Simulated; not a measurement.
Relaxing CsAs3Os2

Computed with an electronic-structure code, DFT PBE, scalar-relativistic, plane waves, PAW. Cutoff 420 eV, Γ-centred k mesh, Gaussian smearing, no spin polarisation in the final step.

CsAs3Os2 was placed on the sites of a reported LaAl3Pd2 cell (P6/mmm, No. 191), with Cs in place of La, Os in place of Pd, As in place of Al, at a guessed volume.

```yaml
crystal:
  lattice:
    - [5.87251, 0.00000, 0.00000]
    - [-2.93626, 5.08574, 0.00000]
    - [0.00000, 0.00000, 4.50626]
  atoms:
    - { symbol: Cs, position: [0.00000, 0.00000, 0.00000] }
    - { symbol: As, position: [0.50000, 0.00000, 0.50000] }
    - { symbol: As, position: [0.50000, 0.50000, 0.50000] }
    - { symbol: As, position: [0.00000, 0.50000, 0.50000] }
    - { symbol: Os, position: [0.33333, 0.66667, 0.00000] }
    - { symbol: Os, position: [0.66667, 0.33333, 0.00000] }
```

Cell and atoms relax at zero pressure; the relaxation can't lower the symmetry of the start. After a coarse first stage the cell is made exact in the group found at 0.06 Å.

The zero of energy is the elements' standard structures at the same level; no fitted shifts are applied.

(1) Which crystal results?

(2) What are its volume, energy, density and gap?

Answers

(1) It keeps P6/mmm (No. 191), but not the shape of the type it started on. Conventional cell: a = 7.015 Å, c = 3.113 Å. Around Cs lie 2 Cs at 3.11 Å; around As lie 4 Os at 2.55 Å; Os is coordinated by 6 As at 2.55 Å and 2 Os at 3.11 Å.

```
Cs As Os
1.0
     7.01496    0.00000    0.00000
    -3.50748    6.07513    0.00000
     0.00000    0.00000    3.11256
Cs As Os
1 3 2
Direct
  0.00000 0.00000 0.00000
  0.50000 0.00000 0.50000
  0.50000 0.50000 0.50000
  0.00000 0.50000 0.50000
  0.33333 0.66667 0.00000
  0.66667 0.33333 0.00000
```

(2) The volume per atom is 22.11 Å³ and the density is 9.24 g/cm³. The energy over the elements is 0.38 eV/atom. The gap on the 6×6×12 mesh is 0 eV (a metal).

The final run used a 6×6×12 mesh on its 6-atom cell and 0.10 eV smearing. For metals, differences of a few meV/atom aren't resolved. Spin–orbit coupling is left out. A structure relaxed within its symmetry needn't be a true minimum.

Cost: 4 runs of about 2.7 core-minutes in all, on Arm Neoverse V2 (shared hosts).